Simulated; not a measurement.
# Hg2TeSe (ordered alloy on zincblende lattice): from bands to localised orbitals, part 3 of 4

Aim: build maximally localised Wannier functions for Hg2TeSe (ordered alloy on zincblende lattice) from several sets of trial orbitals, and check spreads and centres, and how well the models interpolate the bands. Plan: PBE, anion s p, 4×4×4; PBE, anion s p, 4×4×2; PBE, anion s p, 6×6×4; PBE, anion p, 4×4×4; PBE, metal d and anion p, 4×4×4; PBE, metal d and anion p, disentangled, 4×4×4; PBE, metal d, 4×4×4; r2SCAN, anion s p, 4×4×4; r2SCAN, anion p, 4×4×4 (level, trial orbitals, Wannier mesh).

Plane waves, PAW; no spin-orbit coupling unless a run is so named. Earlier steps stand in the parts before.

### 6 PBE, metal d and anion p, 4×4×4

input.yaml

```yaml
crystal:
  lattice:
    - [4.5217161933, 0.0, 0.0]
    - [0.0, 4.5217161933, 0.0]
    - [0.0, 0.0, 6.3561645041]
  atoms:
    - { symbol: Se, position: [0.0, 0.0, 0.0] }
    - { symbol: Hg, position: [0.0, 0.5, 0.765458286] }
    - { symbol: Te, position: [0.5, 0.5, 0.5] }
    - { symbol: Hg, position: [0.5, 0.0, 0.234541714] }
kpoints:
  mp_grid: { grid: [4, 4, 4] }
  band_path:
    path:
      - [[0.0, 0.0, 0.0], [6.984261561575e-117, 0.5, -4.87181420854e-68], [0.5, 0.5, 1.283116763581e-33], [0.0, 0.0, 0.0], [-5.200874721664e-50, -4.686808971949e-84, 0.5], [-5.200874721664e-50, 0.5, 0.5], [0.5, 0.5, 0.5], [-5.200874721664e-50, -4.686808971949e-84, 0.5]]
      - [[6.984261561575e-117, 0.5, -4.87181420854e-68], [-5.200874721664e-50, 0.5, 0.5]]
      - [[0.5, 0.5, 1.283116763581e-33], [0.5, 0.5, 0.5]]
    npoints: 10
hamiltonian:
  xc: pbe
scf:
  occupations: { method: fermi_dirac, width: 0.02 }
  n_extra_bands: 6
output:
  forces: false
  stress: false
  eigenvalues: true
  wannier:
    kmesh: [4, 4, 4]
    projections: [{ species: Hg, l: d, shell: 5 }, { species: Se, l: p, shell: 4 }]
    minimise: true
    write_hr: true
    conv_tol: 1.0e-08
    max_iter: 3000
```

The run is started by

```sh
> dft run input.yaml --threads 4 --pin off --max-ram 3686MiB --backend cpu --events-out ev --progress --plain --runs-dir out
```

What it wrote:

```text
Warning: RAYON_NUM_THREADS=4 ignored (pool sized by the plan → 4); use --threads N
scf.n_extra_bands = 6 over 36 filled bands (N_el = 72.0): the run solves 42 bands
[... 10 set-up lines as earlier in the session ...]
Crystal: 4 atoms, lattice volume = 129.958 Å³
Basis set: ecut = 420 eV, 2509 PW (Γ)
Bands: 42, of which v1, the nominal top of the filled ones, is band 36 counted from 1 (35 counted from 0)
[... 2 set-up lines as earlier in the session ...]
k-points: 18 of 64 (time reversal used)
[... 10 set-up lines as earlier in the session ...]
SCF iter   1: F=—  HF=-40076.594858 eV  |F-HF|=—  |Δ(HF+E_count)|=         —  Δρ=1.26e-3  dr2=4.45e-3  ethr=1.77e-3  ⟨swp⟩=7.1  Hψ=2892  notcnv=0
preconditioner: auto → LDOS  [insulator: Δε(μ)=0.540 eV  Ē_g=9.978 eV  σ=0.020 eV  W_gap=0.57  n_scr=36 (ndim 8)  ℏωp=19.5 eV  f_vac=0.202  D(μ)=0.95/eV (n_scr^D=2)  ε∞_Penn≈4.8  β→1.0]
SCF iter   2: F=—  HF=-40076.596172 eV  |F-HF|=—  |Δ(HF+E_count)|=   1.31e-3  Δρ=6.29e-4  dr2=6.87e-4  ethr=6.19e-6  ⟨swp⟩=3.2  Hψ=1744  notcnv=0  defer=33
SCF iter   3: F=—  HF=-40076.596006 eV  |F-HF|=—  |Δ(HF+E_count)|=   1.66e-4  Δρ=1.92e-4  dr2=7.17e-5  ethr=9.55e-7  ⟨swp⟩=2.2  Hψ=1215  notcnv=0  defer=33
SCF iter   4: F=—  HF=-40076.595973 eV  |F-HF|=—  |Δ(HF+E_count)|=   3.22e-5  Δρ=4.03e-5  dr2=2.56e-6  ethr=9.96e-8  ⟨swp⟩=2.3  Hψ=1238  notcnv=0  defer=33
SCF iter   5: F=—  HF=-40076.595974 eV  |F-HF|=—  |Δ(HF+E_count)|=   8.78e-7  Δρ=1.31e-5  dr2=3.06e-7  ethr=3.55e-9  ⟨swp⟩=2.0  Hψ=1248  notcnv=0  defer=33
SCF iter   6: F=-40076.595974 eV  HF=-40076.595974 eV  |F-HF|=1.29e-8  |Δ(HF+E_count)|=   5.93e-8  Δρ=2.82e-6  dr2=7.94e-9  ethr=1.39e-10  ⟨swp⟩=7.7  Hψ=2569  notcnv=0
SCF 1 converged in 6 iterations: F = -40076.595974 eV  dr2 = 7.94e-9
NSCF: frozen V_eff on 93 k-points
NSCF: frozen V_eff on 21 k-points
the Wannier pass solved 21 of the 64 points of its mesh, and has the states at the others by symmetry: states obtained by the crystal's operations at points that were solved too leave a residual of 3.63e-13 eV (read by the count's bands and the next), within 8.33e-6 eV
SCF converged after 6 iterations
Free energy (F): -40076.595974 eV
Harris-Foulkes:  -40076.595974 eV  (|F-HF|=1.29e-8)
Internal energy: -40076.594941 eV  (E = F + TS)
E sigma→0 (E₀):  -40076.595458 eV
Entropy (-TS):   -0.001033 eV (-0.258 meV/atom)
Fermi energy:    8.039869 eV
--- Per-component energies (eV) ---
  E_band       = -1684.830287
  E_kinetic    = 1504.611231
  E_local      = -10850.990057  (includes V_loc(G=0)·N_el)
  E_nonlocal   = -760.014520
  E_hartree    = 5095.039401
  E_xc         = -668.169054
  E_vxc        = -725.330103  (∫ρ·V_xc dr)
  E_paw        = -26462.630203  (= ΣΔE_a)
  E_vpaw       = -1043.189505  (= ΣTr[D̂ρ^β])
  E_aug_tail   = 0.001028  (compensation charges beyond the density's cutoff)
  E_ewald      = -7934.442768
  E_smearing   = -0.001033  (= −TS)
  E_closure    = 0.000000  (closes the sum)
  Σ components = -40076.595974   (vs F -40076.595974, Δ=0.00e0)
--- Band table (eV; the first three rows and the last of 18) ---
  k-point 0: bands = ["-106.4987", "-106.4987", "-54.9712", "-54.9712", "-54.9639", "-54.9637", "-54.9490", "-54.9490", "-39.4685", "-39.4658", "-39.4567", "-39.4567", "-39.4509", "-28.4372", "-28.4372", "-28.4371", "-28.4176", "-28.4099", "-4.9079", "-3.1862", "1.0289", "1.0289", "1.0363", "1.2115", "1.3994", "1.3994", "1.5773", "1.5807", "1.6612", "1.9642", "3.0190", "5.8883", "5.8883", "7.0492", "7.9902", "8.0368", "8.0368", "10.2841", "10.9105", "12.9137", "12.9341", "12.9341"]
  k-point 1: bands = ["-106.4987", "-106.4987", "-54.9713", "-54.9713", "-54.9639", "-54.9637", "-54.9490", "-54.9490", "-39.4685", "-39.4658", "-39.4567", "-39.4567", "-39.4509", "-28.4372", "-28.4372", "-28.4371", "-28.4176", "-28.4099", "-4.8859", "-3.2174", "1.0472", "1.0723", "1.0723", "1.1925", "1.3362", "1.3362", "1.5568", "1.5900", "1.6518", "1.7038", "3.6386", "6.0806", "6.1243", "6.1243", "7.6712", "7.6712", "8.9872", "10.3063", "11.0394", "12.1654", "13.4296", "13.4296"]
  k-point 2: bands = ["-106.4987", "-106.4987", "-54.9713", "-54.9713", "-54.9639", "-54.9638", "-54.9490", "-54.9490", "-39.4685", "-39.4658", "-39.4567", "-39.4567", "-39.4509", "-28.4372", "-28.4372", "-28.4371", "-28.4176", "-28.4099", "-4.8631", "-3.2496", "1.1045", "1.1090", "1.1630", "1.1630", "1.2263", "1.2263", "1.5195", "1.5850", "1.6039", "1.6377", "4.5563", "5.0484", "6.5395", "6.5395", "7.1418", "7.1418", "9.9197", "10.1703", "11.1713", "11.5667", "14.3549", "14.3549"]
  k-point 17: bands = ["-106.4987", "-106.4987", "-54.9713", "-54.9713", "-54.9638", "-54.9638", "-54.9492", "-54.9491", "-39.4684", "-39.4658", "-39.4568", "-39.4568", "-39.4508", "-28.4375", "-28.4375", "-28.4366", "-28.4166", "-28.4101", "-4.6058", "-2.8481", "1.2561", "1.2561", "1.2646", "1.3877", "1.5355", "1.5355", "1.5496", "1.5496", "2.0287", "2.2033", "2.8839", "2.8839", "5.4675", "5.6668", "5.7347", "5.7347", "11.1712", "11.1712", "12.6225", "13.2331", "13.5600", "13.7581"]
Wannier search: line search 1 of at most 3000: gauge-dependent spread (as the search counts it) 1.3713984 Å², largest recent change 4.0e-1 Å² and fall left 1.2e-3 Å² against conv_tol 1.0e-8 Å², 0 stops escaped
```

Run time: 10 s. Hardware: 4 threads of AMD EPYC 7R43 (Zen 3), shared host; peak memory 0.7 GiB.

wannier.win names the bands that the functions span: 21-30, combinations of 31-36 (counted from 1; 36 are filled). Combinations are drawn from entangled bands, so such a model needn't follow any one band.

The head of wannier.spreads.toml:

```toml
omega_i_ang2 = 25.070001685822263
omega_d_ang2 = 0.056585682229102485
omega_od_ang2 = 1.2204862130338456
omega_total_ang2 = 26.347073581085212
least_projectability = 0.5640055687218186
b_vectors_match_mmn = true
n_iter = 38
converged = true
rejected_fitted_steps = 0
```

The functions (centres in Å, on-site energies from the highest level of the last filled band):

```
 n       x       y       z  spread (Å²)  on-site (eV)  nearest atoms  distance (Å)
 1   0.000   2.261   4.852        0.933        -6.455            Hg2          0.01
 2   0.110   2.261   4.754        1.527        -6.495            Hg2          0.16
 3   0.055   2.261   4.842        1.204        -6.317            Hg2          0.06
 4  -0.110   2.261   4.754        1.527        -6.495            Hg2          0.16
 5  -0.055   2.261   4.842        1.204        -6.317            Hg2          0.06
 6   2.261   0.000   1.505        0.932        -6.457            Hg4          0.01
 7   2.261   0.055   1.514        1.207        -6.312            Hg4          0.06
 8   2.261   0.111   1.602        1.526        -6.499            Hg4          0.16
 9   2.261  -0.111   1.602        1.526        -6.499            Hg4          0.16
10   2.261  -0.055   1.514        1.207        -6.312            Hg4          0.06
11  -0.327   0.000   0.172        4.474        -3.335            Se1          0.37
12   0.327   0.000   0.172        4.474        -3.335            Se1          0.37
13   0.000   0.000  -0.342        4.604        -3.481            Se1          0.34
```

The largest hoppings ⟨m, 0|H|n, R⟩, one of each Hermitian pair (signs follow the phases of the functions):

```
 m   n      R  distance (Å)  t (eV)
 7  12  0 0 0          2.35   0.647
 7  11  1 0 0          2.35  -0.647
10  11  1 0 0          2.35   0.647
10  12  0 0 0          2.35  -0.647
13  13  0 1 0          4.52   0.633
 3  13  0 1 1          2.55  -0.625
 3  13  0 0 1          2.55  -0.625
 5  13  0 1 1          2.55  -0.625
 5  13  0 0 1          2.55  -0.625
12  11  1 0 0          3.87  -0.601
 9  11  1 0 0          2.41  -0.374
 9  12  0 0 0          2.41  -0.374
 8  11  1 0 0          2.41   0.374
 8  12  0 0 0          2.41   0.374
```

Interpolated bands at the corners of the path, eV from the highest level of the last filled band (the lowest 5 left out):

```
point     e6     e7     e8     e9    e10    e11    e12    e13
    Γ  -6.64  -6.46  -6.46  -6.38  -6.07  -2.73  -2.15  -2.15
    X  -6.53  -6.48  -6.45  -6.38  -6.35  -4.15  -2.32  -1.24
    M  -6.58  -6.38  -6.38  -6.14  -6.05  -4.04  -4.04  -2.30
    Γ  -6.64  -6.46  -6.46  -6.38  -6.07  -2.73  -2.15  -2.15
    Z  -6.81  -6.52  -6.45  -6.43  -6.40  -2.99  -1.50  -1.50
    R  -6.43  -6.42  -6.42  -6.18  -6.18  -5.01  -1.79  -1.23
    A  -6.50  -6.49  -6.49  -6.01  -5.83  -3.49  -3.49  -2.57
    Z  -6.81  -6.52  -6.45  -6.43  -6.40  -2.99  -1.50  -1.50
    X  -6.53  -6.48  -6.45  -6.38  -6.35  -4.15  -2.32  -1.24
    R  -6.43  -6.42  -6.42  -6.18  -6.18  -5.01  -1.79  -1.23
    M  -6.58  -6.38  -6.38  -6.14  -6.05  -4.04  -4.04  -2.30
    A  -6.50  -6.49  -6.49  -6.01  -5.83  -3.49  -3.49  -2.57
```

Along the path each interpolated band stays within 0.03, 0.02, 0.03, 0.01, 0.05, 0.04, 0.03, 0.01, 0.04, 0.10, 1.32, 1.32 and so on, 0.14 at most for the rest, eV of the nearest computed level, from the lowest band up.

Misses of an eV or more mean that the model does not follow those bands.

### 7 PBE, metal d and anion p, disentangled, 4×4×4

Edit input.yaml of step 6 so:

```diff
@@ -22,3 +22,3 @@
   occupations: { method: fermi_dirac, width: 0.02 }
-  n_extra_bands: 6
+  n_extra_bands: 13
 output:
@@ -34 +34,2 @@
     max_iter: 3000
+    disentanglement: { window: [-1.96, 17.04], frozen_window: [2.04, 9.04] }
```

The run is started by

```sh
> dft run input.yaml --threads 4 --pin off --max-ram 3686MiB --backend cpu --events-out ev --progress --plain --runs-dir out
```

What it wrote:

```text
Warning: RAYON_NUM_THREADS=4 ignored (pool sized by the plan → 4); use --threads N
scf.n_extra_bands = 13 over 36 filled bands (N_el = 72.0): the run solves 49 bands
[... 10 set-up lines as earlier in the session ...]
Crystal: 4 atoms, lattice volume = 129.958 Å³
Basis set: ecut = 420 eV, 2509 PW (Γ)
Bands: 49, of which v1, the nominal top of the filled ones, is band 36 counted from 1 (35 counted from 0)
[... 2 set-up lines as earlier in the session ...]
k-points: 18 of 64 (time reversal used)
[... 10 set-up lines as earlier in the session ...]
SCF iter   1: F=—  HF=-40076.595163 eV  |F-HF|=—  |Δ(HF+E_count)|=         —  Δρ=1.22e-3  dr2=4.20e-3  ethr=1.77e-3  ⟨swp⟩=7.1  Hψ=3670  notcnv=0  defer=38
preconditioner: auto → LDOS  [insulator: Δε(μ)=0.540 eV  Ē_g=12.581 eV  σ=0.020 eV  W_gap=0.57  n_scr=36 (ndim 8)  ℏωp=19.5 eV  f_vac=0.202  D(μ)=0.95/eV (n_scr^D=2)  ε∞_Penn≈3.4  β→1.0]
SCF iter   2: F=—  HF=-40076.596126 eV  |F-HF|=—  |Δ(HF+E_count)|=   9.63e-4  Δρ=6.07e-4  dr2=5.91e-4  ethr=5.83e-6  ⟨swp⟩=2.8  Hψ=1740  notcnv=0  defer=116
SCF iter   3: F=—  HF=-40076.596007 eV  |F-HF|=—  |Δ(HF+E_count)|=   1.19e-4  Δρ=2.12e-4  dr2=8.79e-5  ethr=8.21e-7  ⟨swp⟩=2.5  Hψ=1360  notcnv=0  defer=116
SCF iter   4: F=—  HF=-40076.595974 eV  |F-HF|=—  |Δ(HF+E_count)|=   3.36e-5  Δρ=3.85e-5  dr2=2.28e-6  ethr=1.22e-7  ⟨swp⟩=2.0  Hψ=1070  notcnv=0  defer=116
SCF iter   5: F=—  HF=-40076.595974 eV  |F-HF|=—  |Δ(HF+E_count)|=   7.64e-7  Δρ=1.39e-5  dr2=3.28e-7  ethr=3.16e-9  ⟨swp⟩=2.0  Hψ=1279  notcnv=0  defer=116
SCF iter   6: F=-40076.595974 eV  HF=-40076.595974 eV  |F-HF|=8.02e-9  |Δ(HF+E_count)|=   7.75e-8  Δρ=3.13e-6  dr2=1.14e-8  ethr=1.39e-10  ⟨swp⟩=10.3  Hψ=3635  notcnv=0
SCF 1 converged in 6 iterations: F = -40076.595974 eV  dr2 = 1.14e-8
NSCF: frozen V_eff on 93 k-points
NSCF: frozen V_eff on 21 k-points
the Wannier pass solved 21 of the 64 points of its mesh, and has the states at the others by symmetry: states obtained by the crystal's operations at points that were solved too leave a residual of 7.09e-13 eV (read by the count's bands and the next), within 8.33e-6 eV
NSCF: frozen V_eff on 21 k-points
the Wannier pass solved 21 of the 64 points of its mesh, and has the states at the others by symmetry: states obtained by the crystal's operations at points that were solved too leave a residual of 4.94e-13 eV (read by the count's bands and the next), within 8.33e-6 eV
SCF converged after 6 iterations
Free energy (F): -40076.595974 eV
Harris-Foulkes:  -40076.595974 eV  (|F-HF|=8.02e-9)
Internal energy: -40076.594941 eV  (E = F + TS)
E sigma→0 (E₀):  -40076.595458 eV
Entropy (-TS):   -0.001033 eV (-0.258 meV/atom)
Fermi energy:    8.039868 eV
--- Per-component energies (eV) ---
  E_band       = -1684.830242
  E_kinetic    = 1504.611185
  E_local      = -10850.989308  (includes V_loc(G=0)·N_el)
  E_nonlocal   = -760.015225
  E_hartree    = 5095.038775
  E_xc         = -668.169115
  E_vxc        = -725.330178  (∫ρ·V_xc dr)
  E_paw        = -26462.629513  (= ΣΔE_a)
  E_vpaw       = -1043.189334  (= ΣTr[D̂ρ^β])
  E_aug_tail   = 0.001028  (compensation charges beyond the density's cutoff)
  E_ewald      = -7934.442768
  E_smearing   = -0.001033  (= −TS)
  E_closure    = 0.000000  (closes the sum)
  Σ components = -40076.595974   (vs F -40076.595974, Δ=0.00e0)
--- Band table (eV; the first three rows and the last of 18) ---
  k-point 0: bands = ["-106.4987", "-106.4987", "-54.9712", "-54.9712", "-54.9639", "-54.9637", "-54.9490", "-54.9490", "-39.4686", "-39.4659", "-39.4568", "-39.4568", "-39.4509", "-28.4371", "-28.4371", "-28.4370", "-28.4176", "-28.4098", "-4.9079", "-3.1862", "1.0289", "1.0289", "1.0363", "1.2115", "1.3994", "1.3994", "1.5773", "1.5807", "1.6612", "1.9642", "3.0190", "5.8883", "5.8883", "7.0492", "7.9902", "8.0368", "8.0368", "10.2841", "10.9105", "12.9137", "12.9341", "12.9341", "15.3077", "16.1959", "17.0596", "17.0596", "18.3555", "18.3836", "18.7524"]
  k-point 1: bands = ["-106.4987", "-106.4987", "-54.9712", "-54.9712", "-54.9639", "-54.9637", "-54.9490", "-54.9490", "-39.4686", "-39.4659", "-39.4568", "-39.4568", "-39.4509", "-28.4372", "-28.4372", "-28.4370", "-28.4176", "-28.4098", "-4.8859", "-3.2174", "1.0473", "1.0723", "1.0723", "1.1925", "1.3362", "1.3362", "1.5568", "1.5900", "1.6518", "1.7038", "3.6386", "6.0806", "6.1243", "6.1243", "7.6712", "7.6712", "8.9872", "10.3063", "11.0394", "12.1654", "13.4296", "13.4296", "15.5957", "16.1327", "16.1327", "16.4143", "16.7510", "18.4080", "18.8997"]
  k-point 2: bands = ["-106.4987", "-106.4987", "-54.9712", "-54.9712", "-54.9638", "-54.9637", "-54.9490", "-54.9490", "-39.4686", "-39.4659", "-39.4568", "-39.4568", "-39.4509", "-28.4372", "-28.4372", "-28.4371", "-28.4176", "-28.4098", "-4.8631", "-3.2496", "1.1045", "1.1090", "1.1630", "1.1630", "1.2263", "1.2263", "1.5195", "1.5850", "1.6039", "1.6377", "4.5563", "5.0484", "6.5395", "6.5395", "7.1418", "7.1418", "9.9197", "10.1703", "11.1713", "11.5667", "14.3549", "14.3549", "14.9468", "14.9468", "15.3102", "15.3523", "18.4918", "18.6375", "18.7654"]
  k-point 17: bands = ["-106.4987", "-106.4987", "-54.9713", "-54.9713", "-54.9638", "-54.9638", "-54.9492", "-54.9491", "-39.4685", "-39.4659", "-39.4569", "-39.4569", "-39.4509", "-28.4375", "-28.4375", "-28.4366", "-28.4165", "-28.4101", "-4.6058", "-2.8481", "1.2561", "1.2561", "1.2647", "1.3877", "1.5355", "1.5355", "1.5496", "1.5496", "2.0287", "2.2033", "2.8839", "2.8839", "5.4675", "5.6668", "5.7347", "5.7347", "11.1712", "11.1712", "12.6225", "13.2331", "13.5600", "13.7581", "14.9740", "14.9740", "17.3828", "17.3828", "19.4221", "19.7101", "19.7101"]
Wannier search: line search 1 of at most 3000: gauge-dependent spread (as the search counts it) 89.1304610 Å², largest recent change 2.4e1 Å² and fall left 4.2e1 Å² against conv_tol 1.0e-8 Å², 0 stops escaped
WARN: <dir> 12 periodic images of 12 elements of H(R) lie 4.88e-4 to 1.95e-3 Å beyond their element's nearest image, near the 9.77e-4 Å window within which an element is shared among its images; whether they share it moves the interpolated H(k) by 3.0e-2 eV (Frobenius norm, root mean square over the Brillouin zone); at the model's own mesh points H(k) does not change
```

It took 19 s on 4 threads of AMD EPYC 7R43 (Zen 3), shared host; peak memory 0.75 GiB.

wannier.win, as written (k points left out):

```
! dft wannier90 interface
! projections by site (counted from 0) and shell: 1 5D, 3 5D, 0 4P
! states of the run's bands (counted from 1): 1-47
num_bands = 47
num_wann  = 13
num_iter  = 2000
conv_tol = 1e-8
conv_window = 5
dis_win_min = -1.96
dis_win_max = 17.04
dis_froz_min = 2.04
dis_froz_max = 9.04
dis_num_iter = 10000
guiding_centres = true
write_hr = true

begin unit_cell_cart
Ang
  4.5217161933  0.0  0.0
  0.0  4.5217161933  0.0
  0.0  0.0  6.3561645041
end unit_cell_cart

begin atoms_frac
Se  0.0  0.0  0.0
Hg  0.0  0.5  0.765458286
Te  0.5  0.5  0.5
Hg  0.5  0.0  0.234541714
end atoms_frac

mp_grid = 4 4 4
```

The windows are typed on the program's own energy scale, on which the last band filled by count tops at 8.04 eV.

The head of wannier.spreads.toml:

```toml
omega_i_ang2 = 27.647864427274328
omega_d_ang2 = 0.5765308891214999
omega_od_ang2 = 3.160291200784309
omega_total_ang2 = 31.384686517180135
least_projectability = 2.0076748933056573e-12
b_vectors_match_mmn = true
n_iter = 39
converged = true
rejected_fitted_steps = 3
dis_converged = true
dis_n_iter = 2052
dis_n_moved = 0
dis_level_miss = 0.011444379336052288
```

The functions (centres in Å, on-site energies from the highest level of the last filled band):

```
 n       x       y       z  spread (Å²)  on-site (eV)  nearest atoms  distance (Å)
 1  -4.522   2.127   4.746        5.522        -1.216            Hg2          0.18
 2   0.060   2.255   4.902        1.007        -5.955            Hg2          0.07
 3   0.000   2.280   4.802        0.916        -6.076            Hg2          0.07
 4  -0.060   2.255   4.902        1.007        -5.955            Hg2          0.07
 5   2.261   2.605   2.906        3.760        -2.648            Te3          0.44
 6   2.261  -2.859   2.732        4.614        -2.537            Te3          0.75
 7   2.261   0.000   1.534        0.897        -6.129            Hg4          0.04
 8   2.261  -0.032   1.466        1.099        -5.911            Hg4          0.04
 9   2.261   0.026   1.481        0.975        -6.046            Hg4          0.03
10   2.261   2.265   3.244        2.951        -2.019            Te3          0.07
11   0.244   0.011   0.160        2.941        -2.883            Se1          0.29
12  -0.244   0.011   0.160        2.941        -2.883            Se1          0.29
13   0.000  -0.032  -0.047        2.754        -2.306            Se1          0.06
```

The largest hoppings ⟨m, 0|H|n, R⟩, one of each Hermitian pair (moduli):

```
 m   n        R  distance (Å)  |t| (eV)
13   1  1 -1 -1          2.83     1.520
13   1   1 0 -1          2.67     1.268
10   1    1 0 0          2.72     1.215
 5   9    0 1 0          2.41     1.150
10   2    1 0 0          2.85     1.132
 4  10    0 0 0          2.85     1.132
 3  13    0 0 1          2.76     0.949
 8   6    0 1 0          2.12     0.933
 7  12    1 0 0          2.44     0.918
 7  11    0 0 0          2.44     0.918
 3  13    0 1 1          2.68     0.829
11   6    0 1 0          3.66     0.741
 6  12   1 -1 0          3.66     0.741
 6   1   1 -1 0          3.06     0.690
```

Interpolated bands at the corners of the path, eV from the highest level of the last filled band (the lowest 5 left out):

```
point     e6     e7     e8     e9    e10    e11    e12   e13
    Γ  -6.07  -5.02  -2.15  -2.15  -0.99  -0.05   0.00  0.00
    X  -6.37  -4.43  -4.28  -2.26  -2.22  -1.24  -0.62  2.39
    M  -6.05  -5.05  -5.05  -2.30  -2.08  -2.08  -1.89  2.63
    Γ  -6.07  -5.02  -2.15  -2.15  -0.99  -0.05   0.00  0.00
    Z  -6.32  -3.48  -2.99  -1.50  -1.50  -0.89  -0.89  2.07
    R  -6.04  -5.24  -5.13  -1.23  -0.96  -0.86  -0.60  0.54
    A  -5.83  -5.15  -5.15  -2.57  -2.37  -2.30  -2.30  3.14
    Z  -6.32  -3.48  -2.99  -1.50  -1.50  -0.89  -0.89  2.07
    X  -6.37  -4.43  -4.28  -2.26  -2.22  -1.24  -0.62  2.39
    R  -6.04  -5.24  -5.13  -1.23  -0.96  -0.86  -0.60  0.54
    M  -6.05  -5.05  -5.05  -2.30  -2.08  -2.08  -1.89  2.63
    A  -5.83  -5.15  -5.15  -2.57  -2.37  -2.30  -2.30  3.14
```

Along the path each interpolated band stays within 0.15, 0.09, 0.19, 0.13, 0.11, 0.41, 0.04, 0.05, 0.09, 0.07, 0.10, 0.13 and so on, 0.42 at most for the rest, eV of the nearest computed level, from the lowest band up; bands outside the frozen window needn't match, and between the mesh's points a coarse mesh lets the others stray too.

The least projectability is 0.00: some state is hardly reached by the trial orbitals.

[end of part 3 of 4]
